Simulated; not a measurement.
ThTi₂O₆: ⁴⁹Ti NMR of the central transition

Cell: an entry of the Crystallography Open Database (COD), ions relaxed with PBE at fixed cell.

Space group C2/c (No. 15); a = 10.8080, b = 8.5800, c = 5.1960 Å, β = 115.25°.

| site | Wyckoff | site symmetry | x | y | z |
| --- | --- | --- | --- | --- | --- |
| Th | 4e | 2 | 0.5000 | 0.6884 | 0.7500 |
| Ti | 8f | 1 | 0.7295 | 0.9181 | 0.4381 |
| O7 | 8f | 1 | 0.6381 | 0.0901 | 0.5288 |
| O11 | 8f | 1 | 0.6396 | 0.7581 | 0.5312 |
| O15 | 8f | 1 | 0.1364 | 0.9590 | 0.6541 |

One atom of each set is listed; the run and its k-mesh use a cell of 18 atoms with edges of 6.90, 6.90, 5.20 Å.

The numbers come from a DFT calculation (r2SCAN, plane waves and PAW, scalar-relativistic, 500 eV cutoff, Γ-centred 4×4×5 k-points, Fermi–Dirac smearing 0.02 eV).

⁴⁹Ti has I = 7/2 and Q = 247.0 mb (Pyykkö 2018); at 28.2 T its Larmor frequency is ν₀ = 67.8 MHz. Only the quadrupole interaction is simulated: positions count from each site's isotropic chemical shift, and J coupling is left out, as are shift anisotropy and dipolar coupling, which fast spinning averages.

**Question.** Give C_Q, η, the quadrupolar product P_Q = |C_Q|(1 + η²/3)^½, the second-order isotropic shift and the breadth of the pattern (fast magic-angle spinning) for each Ti site.

**Answer.** 

```
site         first shell  C_Q (MHz)     η  P_Q (MHz)  δ_QIS (ppm)  breadth (kHz)
  Ti  6 O at 1.86–2.03 Å      -17.4  0.80       19.2         -204           31.3
```

δ_QIS = −(ν_Q²/30ν₀²)[I(I+1) − 3/4](1 + η²/3) × 10⁶ ppm with ν_Q = 3|C_Q|/[2I(2I−1)]; it falls as 1/B₀² in ppm, and the breadth as 1/B₀ in kHz.

The broadest static pattern spans 103 kHz. The table holds for spinning faster than that; slower spinning leaves sidebands.

A run of the calculation behind this (18 atoms in its input) took 48 s (wall time) on one thread of Intel Xeon 6975P-C (Granite Rapids). The command was `dft run input.yaml --threads 1 --pin off --max-ram 3072MiB --backend cpu --events-out ev --progress --plain --runs-dir out`. The host was shared, and the program was a development build.
